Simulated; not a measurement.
input.yaml

```yaml
crystal:
  lattice:
    - [0.0, 2.6006281195, 2.6006281195]
    - [2.6006281195, 0.0, 2.6006281195]
    - [2.6006281195, 2.6006281195, 0.0]
  atoms:
    - { symbol: Cr, position: [0.125, 0.125, 0.125], spin: -1.748 }
    - { symbol: Cr, position: [0.875, 0.875, 0.875], spin: 1.748 }
hamiltonian:
  xc: pbesol
  pseudopotentials:
    kind: paw
    paw:
      Cr: "pseudopotentials/Cr.paw"
basis:
  ecutwfc: 420
  fft_grid_basis: typed
kpoints:
  mp_grid: { grid: [12, 12, 12], shift: [0, 0, 0] }
magnetization:
  spin_polarized: true
scf:
  occupations: { method: fermi_dirac, width: 0.05 }
  lower_state_search: "off"
output:
  stress: true
  write_density: true
  write_potential: true
  elf: true
  volumetric_format: npy
```

Output

```
Warning: the record states the generating functional pbe (its physics header spells it `PBE`), which answers neither for hamiltonian.xc's functional nor for the pbesol family's — results may be inconsistent (PPs are generated against a specific XC)
Engine: dft, aarch64-unknown-linux-gnu
Pseudopotentials: kind: paw
Pseudopotential: Cr, paw, valence charge 14, recommended cutoff 420 eV (normal) 
Functional definition: PBEsol
  exchange = pbesol_x
  correlation = pbesol_c
Crystal: 2 atoms, lattice volume = 35.177 Å³
Basis set: ecut = 420 eV, 701 PW (Γ)
Bands: 20, of which v1, the nominal top of the filled ones, is band 14 counted from 1 (13 counted from 0)
Symmetry: 24 space group operations
Space group: F-43m (ITA 216), of the structure as read, at distance tolerance 3.3e-5 Å
Magnetic group: BNS 227.130 (UNI 1632), of the structure as read, at distance tolerance 3.3e-5 Å
k-points: 72 of 1728 (time reversal used)
Non-local potential: Cr, projectors of the file, l = 0: 3, l = 1: 2, l = 2: 3, l = 3: 1
PAW form: soft (Blöchl's): semilocal exchange-correlation on the pseudo side does not see the compensation charge
PAW frozen core: Cr, regenerated for the run's functional, and the local potential with it (the file was generated under x = pbe(κ = 0.804, μ = 0.2195149727645171), c = pbe(β = 0.06672455060314922))
PAW one-centre angular grid: Cr, 590 points (default); XC on 64 Gauss nodes
Initial density: superposition of atomic densities (chi_scale 0.1, normalization cell)
Starting moments: Σ|m| = 3.496 μB on 2 of 2 sites
Starting magnetic order: antiferromagnet; an inversion exchanges its spin sublattices: spin-degenerate at every k-point
Initial wavefunctions: pseudopotential atomic-orbital guess
Functional: x = pbesol(κ = 0.804, μ = 0.12345679012345678), c = pbesol(β = 0.046)
SCF iter   1: F=—  HF=-6694.941944 eV  |F-HF|=—  |Δ(HF+E_count)|=         —  Δρ=7.15e-2 (↑7.15e-2 ↓7.15e-2)  dr2=4.66e0  dr2_m=3.64e-1  M=-0.000 μB ∫|m|=2.894 μB  β_m=0.30  ethr=3.10e-3  ⟨swp⟩=3.0  Hψ=10851  notcnv=0
spin=Collinear: Kerker preconditioning applied to the charge; magnetization (m = ρ↑ − ρ↓) channel mixes plain (no charge-response kernel on spin).
SCF iter   2: F=—  HF=-6694.074603 eV  |F-HF|=—  |Δ(HF+E_count)|=   8.67e-1  Δρ=2.93e-2 (↑2.93e-2 ↓2.93e-2)  dr2=8.23e-1  dr2_m=4.43e-2  M=-0.000 μB ∫|m|=3.260 μB  β_m=1.00  ethr=3.10e-3  ⟨swp⟩=2.4  Hψ=6320  notcnv=0  defer=96
SCF iter   3: F=—  HF=-6694.007118 eV  |F-HF|=—  |Δ(HF+E_count)|=   6.75e-2  Δρ=2.11e-2 (↑2.11e-2 ↓2.11e-2)  dr2=4.07e-2  dr2_m=1.15e-1  M=0.000 μB ∫|m|=3.746 μB  β_m=1.00  ethr=2.94e-3  ⟨swp⟩=2.2  Hψ=4761  notcnv=0  defer=94
SCF iter   4: F=—  HF=-6693.989782 eV  |F-HF|=—  |Δ(HF+E_count)|=   1.73e-2  Δρ=8.19e-3 (↑8.00e-3 ↓8.19e-3)  dr2=3.87e-3  dr2_m=1.97e-2  M=-0.000 μB ∫|m|=3.973 μB  β_m=1.00  ethr=1.45e-4  ⟨swp⟩=2.1  Hψ=6111  notcnv=0  defer=82
SCF iter   5: F=—  HF=-6694.007415 eV  |F-HF|=—  |Δ(HF+E_count)|=   1.76e-2  Δρ=7.98e-3 (↑7.98e-3 ↓7.56e-3)  dr2=4.59e-3  dr2_m=1.83e-2  M=0.000 μB ∫|m|=4.166 μB  β_m=0.30  ethr=1.38e-5  ⟨swp⟩=2.1  Hψ=5567  notcnv=0  defer=82
Mixer restart at iter 5: flushing history
spin-set hold released at iteration 5 (site moments contracting): the magnetisation degrees of freedom join the quasi-Newton model from the next iteration; the mixer history was flushed
SCF iter   6: F=—  HF=-6694.037806 eV  |F-HF|=—  |Δ(HF+E_count)|=   3.04e-2  Δρ=9.31e-3 (↑8.61e-3 ↓9.31e-3)  dr2=4.84e-3  dr2_m=2.47e-2  M=-0.000 μB ∫|m|=4.253 μB  β_m=0.39  ethr=1.38e-5  ⟨swp⟩=1.8  Hψ=3223  notcnv=0  defer=82
SCF iter   7: F=—  HF=-6694.086595 eV  |F-HF|=—  |Δ(HF+E_count)|=   4.88e-2  Δρ=1.45e-2 (↑1.45e-2 ↓1.62e-3)  dr2=8.50e-2  dr2_m=1.76e-2  M=0.007 μB ∫|m|=4.509 μB  β_m=0.56  ethr=1.38e-5  ⟨swp⟩=2.2  Hψ=5579  notcnv=0  defer=82
SCF iter   8: F=—  HF=-6694.107153 eV  |F-HF|=—  |Δ(HF+E_count)|=   2.06e-2  Δρ=1.64e-2 (↑1.04e-2 ↓1.64e-2)  dr2=2.75e-1  dr2_m=5.96e-3  M=-0.002 μB ∫|m|=4.809 μB  β_m=0.50  ethr=1.38e-5  ⟨swp⟩=2.4  Hψ=5762  notcnv=0  defer=84  recentre
SCF iter   9: F=—  HF=-6694.094881 eV  |F-HF|=—  |Δ(HF+E_count)|=   1.23e-2  Δρ=7.38e-3 (↑7.38e-3 ↓2.98e-3)  dr2=8.92e-3  dr2_m=8.28e-3  M=0.001 μB ∫|m|=4.711 μB  β_m=0.47  ethr=1.38e-5  ⟨swp⟩=2.0  Hψ=6054  notcnv=0  defer=122
SCF iter  10: F=—  HF=-6694.098519 eV  |F-HF|=—  |Δ(HF+E_count)|=   3.64e-3  Δρ=1.11e-3 (↑1.11e-3 ↓8.32e-4)  dr2=6.42e-5  dr2_m=2.87e-4  M=0.001 μB ∫|m|=4.858 μB  β_m=0.74  ethr=1.38e-5  ⟨swp⟩=2.0  Hψ=4875  notcnv=0  defer=130
SCF iter  11: F=—  HF=-6694.098701 eV  |F-HF|=—  |Δ(HF+E_count)|=   1.82e-4  Δρ=1.07e-4 (↑1.07e-4 ↓1.04e-4)  dr2=6.87e-6  dr2_m=1.59e-6  M=0.000 μB ∫|m|=4.890 μB  β_m=0.87  ethr=2.29e-7  ⟨swp⟩=2.1  Hψ=4479  notcnv=0  defer=130
SCF iter  12: F=—  HF=-6694.098705 eV  |F-HF|=—  |Δ(HF+E_count)|=   3.78e-6  Δρ=9.64e-5 (↑9.64e-5 ↓3.38e-5)  dr2=2.41e-6  dr2_m=1.07e-6  M=0.000 μB ∫|m|=4.892 μB  β_m=0.93  ethr=2.45e-8  ⟨swp⟩=2.0  Hψ=3620  notcnv=0  defer=130
SCF iter  13: F=—  HF=-6694.098705 eV  |F-HF|=—  |Δ(HF+E_count)|=   2.73e-7  Δρ=1.76e-5 (↑1.76e-5 ↓6.16e-6)  dr2=2.28e-7  dr2_m=1.37e-8  M=0.000 μB ∫|m|=4.894 μB  β_m=0.97  ethr=8.62e-9  ⟨swp⟩=2.0  Hψ=3684  notcnv=0  defer=130
SCF iter  14: F=-6694.098705 eV  HF=-6694.098705 eV  |F-HF|=4.36e-9  |Δ(HF+E_count)|=   1.09e-8  Δρ=2.17e-6 (↑2.17e-6 ↓2.05e-6)  dr2=8.86e-9  dr2_m=2.37e-11  M=0.000 μB ∫|m|=4.894 μB  ethr=3.57e-10  ⟨swp⟩=10.1  Hψ=14478  notcnv=0
SCF 1 converged in 14 iterations: F = -6694.098705 eV  dr2 = 8.86e-9
SCF converged after 14 iterations
Magnetization: 0.0000 μB (14.0000 up, 14.0000 down)
Absolute magnetization: 4.8938 μB (∫|ρ↑−ρ↓|, with the PAW one-centre terms)
Spin contamination: 1.9051 ħ² per cell (⟨S²⟩ above its minimum at these occupations)
Per-site moments (μB) at R_I (Å): [(-2.1731534640940704, 0.9290366321293005), (2.1731528765947674, 0.9290366321293005)]
Free energy (F): -6694.098705 eV
Harris-Foulkes:  -6694.098705 eV  (|F-HF|=4.36e-9)
Internal energy: -6694.088641 eV  (E = F + TS)
E sigma→0 (E₀):  -6694.093673 eV
Entropy (-TS):   -0.010064 eV (-5.032 meV/atom)
Fermi energy:    11.193580 eV
--- Per-component energies (eV) ---
  E_band       = -485.749362
  E_kinetic    = 690.483411
  E_local      = -3531.295875  (includes V_loc(G=0)·N_el)
  E_nonlocal   = 175.546896
  E_hartree    = 1513.907514
  E_xc         = -273.409608
  E_vxc        = -350.109167  (∫ρ·V_xc dr)
  E_paw        = -2346.631528  (= ΣΔE_a)
  E_vpaw       = -498.196047  (= ΣTr[D̂ρ^β])
  E_aug_tail   = 0.000645  (compensation charges beyond the density's cutoff)
  E_ewald      = -2923.010095
  E_core_change = 0.319999  (= ΣΔE_core)
  E_smearing   = -0.010064  (= −TS)
  E_closure    = -0.000000  (closes the sum)
  Σ components = -6694.098705   (vs F -6694.098705, Δ=0.00e0)
--- Stress (GPa, compression-positive) ---
       -0.141798       0.000000       0.000000
        0.000000      -0.141798      -0.000000
        0.000000      -0.000000      -0.141798
  P = ⅓ Tr σ = -0.1418 GPa (-1.418 kbar)
--- Band table (eV; the first three rows and the last of 144) ---
  k-point 0 ↑: bands = ["-60.2358", "-57.7644", "-31.7959", "-31.7959", "-31.7959", "-29.3112", "-29.3112", "-29.3112", "5.5982", "9.7639", "9.7639", "10.0645", "10.0645", "10.0645", "12.7379", "12.7379", "12.7379", "14.6762", "14.6762", "24.5652"]
  k-point 1 ↑: bands = ["-60.2347", "-57.7657", "-31.7977", "-31.7977", "-31.7962", "-29.3120", "-29.3094", "-29.3094", "5.7279", "9.6916", "9.6916", "10.0622", "10.1645", "10.1645", "12.6291", "12.7432", "12.7432", "14.6685", "14.6685", "22.6386"]
  k-point 2 ↑: bands = ["-60.2317", "-57.7692", "-31.8024", "-31.8024", "-31.7969", "-29.3140", "-29.3045", "-29.3045", "6.1077", "9.6049", "9.6049", "10.0633", "10.3144", "10.3144", "12.3210", "12.7776", "12.7776", "14.6438", "14.6438", "20.5654"]
  k-point 71 ↓: bands = ["-60.2139", "-57.7901", "-31.8582", "-31.8536", "-31.7477", "-29.3661", "-29.2588", "-29.2533", "8.7905", "8.8066", "10.1209", "10.6112", "10.6570", "11.2646", "11.8234", "12.3295", "14.4981", "14.8641", "15.2480", "15.3755"]
```

Cost: the PBEsol equation of state behind this (2 atoms in its input) needed 8.3 s of wall time on 2 threads (processor not recorded). The program was a development build.
